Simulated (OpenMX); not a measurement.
# SiTe (Pm-3m) in OpenMX: further runs

Runs on SiTe. Level: PBE. Tasks: band structure.

Everything below comes from runs of OpenMX 3.8.5. Logs are shortened: lines on timing, memory, paths and dates and some standing lists are left out, and cuts for length are marked.

## 1. The structure

The structure is cubic, space group Pm-3m (No. 221). The conventional cell has a = 3.717 Å, b = 3.717 Å, c = 3.717 Å, α = 90.00°, β = 90.00°, γ = 90.00°. Around Si (site symmetry m-3m) lie 8 Te at 3.22 Å. Te (site symmetry m-3m) is surrounded by 8 Si at 3.22 Å.

The cell was built by a generator and needn't be a form met in nature.

## 2. Band structure, PBE

The input, SiTe.dat:

```
System.CurrrentDirectory             ./
System.Name                          SiTe
DATA.PATH                            ./DFT_DATA13
level.of.stdout                      1
level.of.fileout                     0
Species.Number                       2
<Definition.of.Atomic.Species
  Si  Si7.0-s2p2d1           Si_PBE13
  Te  Te7.0-s3p2d2f1         Te_PBE13
Definition.of.Atomic.Species>

Atoms.Number                         2
Atoms.SpeciesAndCoordinates.Unit     FRAC
<Atoms.SpeciesAndCoordinates
    1  Si    0.0000000000    0.0000000000    0.0000000000   2.000  2.000
    2  Te    0.5000000000    0.5000000000    0.5000000000   8.000  8.000
Atoms.SpeciesAndCoordinates>

Atoms.UnitVectors.Unit               Ang
<Atoms.UnitVectors
     3.7170280790    0.0000000000    0.0000000000
     0.0000000000    3.7170280790    0.0000000000
     0.0000000000    0.0000000000    3.7170280790
Atoms.UnitVectors>

scf.XcType                           GGA-PBE
scf.SpinPolarization                 off
scf.ElectronicTemperature            580.226
scf.energycutoff                     500.0
scf.maxIter                          100
scf.EigenvalueSolver                 band
scf.Kgrid                            5 5 5
scf.Mixing.Type                      rmm-diisk
scf.Init.Mixing.Weight               0.05
scf.Min.Mixing.Weight                0.001
scf.Max.Mixing.Weight                0.3
scf.Mixing.History                   25
scf.Mixing.StartPulay                8
scf.criterion                        1.0e-8
scf.stress.tensor                    on
MD.Type                              nomd
Band.dispersion                      on
Band.Nkpath                          6
<Band.kpath
   11   0.000000  0.000000  0.000000    0.000000  0.500000  0.000000  G X
   11   0.000000  0.500000  0.000000    0.500000  0.500000  0.000000  X M
   15   0.500000  0.500000  0.000000    0.000000  0.000000  0.000000  M G
   18   0.000000  0.000000  0.000000    0.500000  0.500000  0.500000  G R
   15   0.500000  0.500000  0.500000    0.000000  0.500000  0.000000  R X
   11   0.500000  0.500000  0.000000    0.500000  0.500000  0.500000  M R
Band.kpath>
```

Potentials or basis: OpenMX 2013 PBE set, Si7.0-s2p2d1, Te7.0-s3p2d2f1, grid cutoff 500 Ry.

Started as:

```sh
> openmx SiTe.dat -nt 1 > SiTe.std
```

SiTe.out:

```text
Required cutoff energy (Ryd) for 3D-grids = 500.0000
      Used cutoff energy (Ryd) for 3D-grids = 500.0926, 500.0926, 500.0926
  Num. of grids of a-, b-, and c-axes = 50, 50, 50

  Num.Grid1.    50
  Num.Grid2.    50
  Num.Grid3.    50

  Cell_Volume =    346.564467047749 (Bohr^3)
  GridVol     =      0.002772515736 (Bohr^3)
  Cell vectors (bohr) of the grid cell (gtv)
    gtv_a =  0.140483291223,  0.000000000000,  0.000000000000
    gtv_b =  0.000000000000,  0.140483291223,  0.000000000000
    gtv_c =  0.000000000000,  0.000000000000,  0.140483291223
    |gtv_a| =  0.140483291223
    |gtv_b| =  0.140483291223
    |gtv_c| =  0.140483291223

***********************************************************

***********************************************************
                  SCF history at MD= 1
***********************************************************

   SCF=   1  NormRD=  1.000000000000  Uele= -18.084922288932
   SCF=   2  NormRD=  1.432897829627  Uele= -18.012314330503
   SCF=   3  NormRD=  1.390863303820  Uele= -17.996069472147
   SCF=   4  NormRD=  0.702455074056  Uele= -17.735576674907
   SCF=   5  NormRD=  0.422040970981  Uele= -17.727196737837
   SCF=   6  NormRD=  0.283112836287  Uele= -17.789769693413
   SCF=   7  NormRD=  0.192646870330  Uele= -17.847230040006
   SCF=   8  NormRD=  0.131355056927  Uele= -17.887429231803
   SCF=   9  NormRD=  0.007527734394  Uele= -17.967372697692
   SCF=  10  NormRD=  0.006537974740  Uele= -17.958023604907
   SCF=  11  NormRD=  0.000273886459  Uele= -17.961166044081
   SCF=  12  NormRD=  0.000047498121  Uele= -17.961196208057
   SCF=  13  NormRD=  0.000000709469  Uele= -17.961169258676
   SCF=  14  NormRD=  0.000000080158  Uele= -17.961168886131
   SCF=  15  NormRD=  0.000000023001  Uele= -17.961168852262
   SCF=  16  NormRD=  0.000000010765  Uele= -17.961168845037

***********************************************************
        Total energy (Hartree) at MD = 1
***********************************************************

  Uele.        -17.961168845037

  Ukin.         64.423268028714
  UH0.        -669.081343580868
  UH1.           0.034291963640
  Una.         -50.967333956011
  Unl.         -15.473970085072
  Uxc0.         -8.891282174213
  Uxc1.         -8.891282174213
  Ucore.       585.920909188648
  Uhub.          0.000000000000
  Ucs.           0.000000000000
  Uzs.           0.000000000000
  Uzo.           0.000000000000
  Uef.           0.000000000000
  UvdW           0.000000000000
  Utot.       -102.926742789374

  Note:
[... 19 lines left out ...]
  (see also PRB 72, 045121(2005) for the energy contributions)

  Chemical potential (Hartree)      -0.124169245377

***********************************************************
           Eigenvalues (Hartree) of SCF KS-eq.
***********************************************************

   Chemical Potential (Hatree) =  -0.12416924537716
   Number of States            =  19.99999999999991
   Eigenvalues
              Up-spin           Down-spin

   kloop=0
   k1=  -0.40000 k2=  -0.40000 k3=  -0.40000

    1   -1.47987940009973  -1.47987940009973
    2   -1.47987934352841  -1.47987934352841
    3   -1.47987607428012  -1.47987607428012
    4   -1.47954300356144  -1.47954300356144
    5   -1.47954299204298  -1.47954299204298
    6   -0.49726048864932  -0.49726048864932
[... 10 lines left out ...]
   17    0.38209004296115   0.38209004296115
   18    0.38209128506965   0.38209128506965
   [... 21 higher levels ...]

   kloop=1
   k1=  -0.40000 k2=  -0.40000 k3=  -0.20000

    1   -1.47987759787690  -1.47987759787690
    2   -1.47982005902904  -1.47982005902904
    3   -1.47981804624753  -1.47981804624753
    4   -1.47976087817830  -1.47976087817830
    5   -1.47953216664709  -1.47953216664709
    6   -0.51602810402822  -0.51602810402822
[... 10 lines left out ...]
   17    0.26644491738481   0.26644491738481
   18    0.35371130768816   0.35371130768816
   [... 21 higher levels ...]

   [... 60 further k-points ...]

   kloop=62
   k1=   0.00000 k2=  -0.00000 k3=   0.00000

    1   -1.48007702923762  -1.48007702923762
    2   -1.48007701693797  -1.48007701693797
    3   -1.47971297392817  -1.47971297392817
    4   -1.47971293042146  -1.47971293042146
    5   -1.47971289709671  -1.47971289709671
    6   -0.60211888835567  -0.60211888835567
[... 10 lines left out ...]
   17    0.26395409929950   0.26395409929950
   18    0.26395413316155   0.26395413316155
   [... 21 higher levels ...]

***********************************************************
                   Mulliken populations
***********************************************************

  Total spin moment (muB)   0.000000000

                    Up spin      Down spin     Sum           Diff
      1   Si      1.567689802  1.567689802   3.135379604   0.000000000
      2   Te      8.432310198  8.432310198  16.864620396   0.000000000

 Sum of MulP: up   =    10.00000 down          =    10.00000
              total=    20.00000 ideal(neutral)=    20.00000

  Decomposed Mulliken populations

    1   Si          Up spin      Down spin     Sum           Diff
            multiple
  s           0    0.859410132  0.859410132   1.718820263   0.000000000
   sum over m      0.859410132  0.859410132   1.718820263   0.000000000
  s           1    0.002642247  0.002642247   0.005284494   0.000000000
   sum over m      0.002642247  0.002642247   0.005284494   0.000000000
   sum over m+mul  0.862052379  0.862052379   1.724104758   0.000000000
  px          0    0.231519290  0.231519290   0.463038580   0.000000000
  py          0    0.231520024  0.231520024   0.463040049   0.000000000
  pz          0    0.231519934  0.231519934   0.463039868   0.000000000
   sum over m      0.694559249  0.694559249   1.389118497   0.000000000
  px          1   -0.016728062 -0.016728062  -0.033456123   0.000000000
  py          1   -0.016728177 -0.016728177  -0.033456353   0.000000000
  pz          1   -0.016728157 -0.016728157  -0.033456314   0.000000000
   sum over m     -0.050184395 -0.050184395  -0.100368790   0.000000000
   sum over m+mul  0.644374853  0.644374853   1.288749707   0.000000000
  d3z^2-r^2   0    0.005994850  0.005994850   0.011989700   0.000000000
  dx^2-y^2    0    0.005994851  0.005994851   0.011989702   0.000000000
  dxy         0    0.016424280  0.016424280   0.032848560   0.000000000
  dxz         0    0.016424258  0.016424258   0.032848516   0.000000000
  dyz         0    0.016424331  0.016424331   0.032848661   0.000000000
   sum over m      0.061262570  0.061262570   0.122525139   0.000000000
   sum over m+mul  0.061262570  0.061262570   0.122525139   0.000000000

    2   Te          Up spin      Down spin     Sum           Diff
            multiple
  s           0    0.984179836  0.984179836   1.968359672   0.000000000
   sum over m      0.984179836  0.984179836   1.968359672   0.000000000
  s           1   -0.005542955 -0.005542955  -0.011085911   0.000000000
   sum over m     -0.005542955 -0.005542955  -0.011085911   0.000000000
  s           2   -0.004636445 -0.004636445  -0.009272891   0.000000000
   sum over m     -0.004636445 -0.004636445  -0.009272891   0.000000000
   sum over m+mul  0.974000436  0.974000436   1.948000871   0.000000000
  px          0    0.691800883  0.691800883   1.383601766   0.000000000
  py          0    0.691801062  0.691801062   1.383602123   0.000000000
  pz          0    0.691801045  0.691801045   1.383602090   0.000000000
   sum over m      2.075402990  2.075402990   4.150805980   0.000000000
  px          1    0.000996990  0.000996990   0.001993981   0.000000000
  py          1    0.000997023  0.000997023   0.001994046   0.000000000
  pz          1    0.000997023  0.000997023   0.001994045   0.000000000
   sum over m      0.002991036  0.002991036   0.005982072   0.000000000
   sum over m+mul  2.078394026  2.078394026   4.156788052   0.000000000
  d3z^2-r^2   0    0.999975785  0.999975785   1.999951570   0.000000000
  dx^2-y^2    0    0.999975785  0.999975785   1.999951570   0.000000000
  dxy         0    0.999987752  0.999987752   1.999975503   0.000000000
  dxz         0    0.999987752  0.999987752   1.999975504   0.000000000
  dyz         0    0.999987752  0.999987752   1.999975504   0.000000000
   sum over m      4.999914825  4.999914825   9.999829651   0.000000000
  d3z^2-r^2   1    0.051713211  0.051713211   0.103426422   0.000000000
  dx^2-y^2    1    0.051713253  0.051713253   0.103426506   0.000000000
  dxy         1    0.065797952  0.065797952   0.131595904   0.000000000
  dxz         1    0.065797949  0.065797949   0.131595899   0.000000000
  dyz         1    0.065798174  0.065798174   0.131596349   0.000000000
   sum over m      0.300820540  0.300820540   0.601641080   0.000000000
   sum over m+mul  5.300735365  5.300735365  10.601470730   0.000000000
  f5z^2-3r^2  0    0.010922503  0.010922503   0.021845006   0.000000000
  f5xz^2-xr^2 0    0.008252381  0.008252381   0.016504761   0.000000000
  f5yz^2-yr^2 0    0.008252379  0.008252379   0.016504759   0.000000000
  fzx^2-zy^2  0    0.006650297  0.006650297   0.013300594   0.000000000
  fxyz        0    0.026461916  0.026461916   0.052923832   0.000000000
  fx^3-3*xy^2 0    0.009320438  0.009320438   0.018640875   0.000000000
  f3yx^2-y^3  0    0.009320458  0.009320458   0.018640915   0.000000000
   sum over m      0.079180371  0.079180371   0.158360743   0.000000000
   sum over m+mul  0.079180371  0.079180371   0.158360743   0.000000000

***********************************************************
       xyz-coordinates (Ang) and forces (Hartree/Bohr)
***********************************************************

<coordinates.forces
  2
    1    Si     0.00000   0.00000   0.00000  -0.000000000015 -0.000000000000  0.000000000000
    2    Te     1.85851   1.85851   1.85851   0.000000000016  0.000000000000 -0.000000000000
coordinates.forces>

***********************************************************
       Fractional coordinates of the final structure
***********************************************************

     1     Si     0.00000000000000   0.00000000000000   0.00000000000000
     2     Te     0.50000000000000   0.50000000000000   0.50000000000000
```

Wall time 87 s (1 thread of AMD EPYC 7R43 (Zen 3), shared host); peak memory 1.1 GiB.

Results:

```
Free energy             : -2800.7865 eV
Pressure                : -3.6 GPa
Band gap along the path : none (metal or under the smearing width)
Mulliken charges        : Si +0.86; Te -0.86 e
```

Levels at the corners of the path, in eV from the Fermi level:
| point | band 6 | band 7 | band 8 | band 9 | band 10 | band 11 | band 12 | band 13 | band 14 | band 15 |
| --- | --- | --- | --- | --- | --- | --- | --- | --- | --- | --- |
| Γ | -13.01 | -5.32 | -1.99 | -1.99 | -1.99 | 3.18 | 3.18 | 4.75 | 4.75 | 4.75 |
| X | -11.61 | -8.73 | -0.31 | -0.25 | -0.25 | 0.09 | 1.35 | 1.35 | 5.38 | 6.05 |
| M | -10.65 | -6.82 | -5.37 | -5.37 | 0.68 | 2.20 | 3.55 | 3.55 | 6.28 | 6.87 |
| Γ | -13.01 | -5.32 | -1.99 | -1.99 | -1.99 | 3.18 | 3.18 | 4.75 | 4.75 | 4.75 |
| R | -9.85 | -5.74 | -3.41 | -3.41 | -3.41 | -1.87 | -1.87 | -1.87 | 14.48 | 14.48 |
| X|M | -11.61 | -8.73 | -0.31 | -0.25 | -0.25 | 0.09 | 1.35 | 1.35 | 5.38 | 6.05 |
| R | -9.85 | -5.74 | -3.41 | -3.41 | -3.41 | -1.87 | -1.87 | -1.87 | 14.48 | 14.48 |

Caveat: the basis has few d functions beyond the semicore shells, which can make volumes several per cent too large; Mulliken charges move with the basis; spin-orbit coupling is left out, which moves the levels of the heavy elements; the basis of atomic orbitals isn't converged, which shifts pressures, moduli and gaps.

## 3. Band structure, PBE

This run uses another cell than the first one, of 26.75 Å³/atom, 1.042 times its volume.

SiTe.dat, as its differences from that of step 2:

```diff
@@ -20,5 +20,5 @@
 <Atoms.UnitVectors
-     3.7170280790    0.0000000000    0.0000000000
-     0.0000000000    3.7170280790    0.0000000000
-     0.0000000000    0.0000000000    3.7170280790
+     3.7679526000    0.0000000000    0.0000000000
+     0.0000000000    3.7679526000    0.0000000000
+     0.0000000000    0.0000000000    3.7679526000
 Atoms.UnitVectors>
```

Potentials or basis: OpenMX 2013 PBE set, Si7.0-s2p2d1, Te7.0-s3p2d2f1, grid cutoff 500 Ry.

Started as:

```sh
> openmx SiTe.dat -nt 1 > SiTe.std
```

It took 86 s on 1 thread of AMD EPYC 7R43 (Zen 3), shared host; peak memory 1 GiB.

The run converged. Its results:

- Free energy: -2800.7273 eV
- Pressure: -5.2 GPa
- Band gap along the path: none (metal or under the smearing width)
- Mulliken charges: Si +0.79; Te -0.79 e

Levels at the corners of the path, in eV from the Fermi level:
```csv
point,band 6,band 7,band 8,band 9,band 10,band 11,band 12,band 13,band 14,band 15
Γ,-12.65,-5.39,-1.82,-1.82,-1.82,3.40,3.40,4.56,4.56,4.56
X,-11.36,-8.45,-0.36,-0.16,-0.16,0.08,1.40,1.40,5.54,6.15
M,-10.48,-6.70,-5.04,-5.04,0.68,2.19,3.48,3.48,6.25,6.83
Γ,-12.65,-5.39,-1.82,-1.82,-1.82,3.40,3.40,4.56,4.56,4.56
R,-9.76,-5.71,-3.15,-3.15,-3.15,-1.66,-1.66,-1.66,14.18,14.18
X|M,-11.36,-8.45,-0.36,-0.16,-0.16,0.08,1.40,1.40,5.54,6.15
R,-9.76,-5.71,-3.15,-3.15,-3.15,-1.66,-1.66,-1.66,14.18,14.18
```

Caveat: the basis has few d functions beyond the semicore shells, which can make volumes several per cent too large; Mulliken charges move with the basis; spin-orbit coupling is left out, which moves the levels of the heavy elements; the basis of atomic orbitals isn't converged, which shifts pressures, moduli and gaps.

(Part 1 of 2 ends here.)
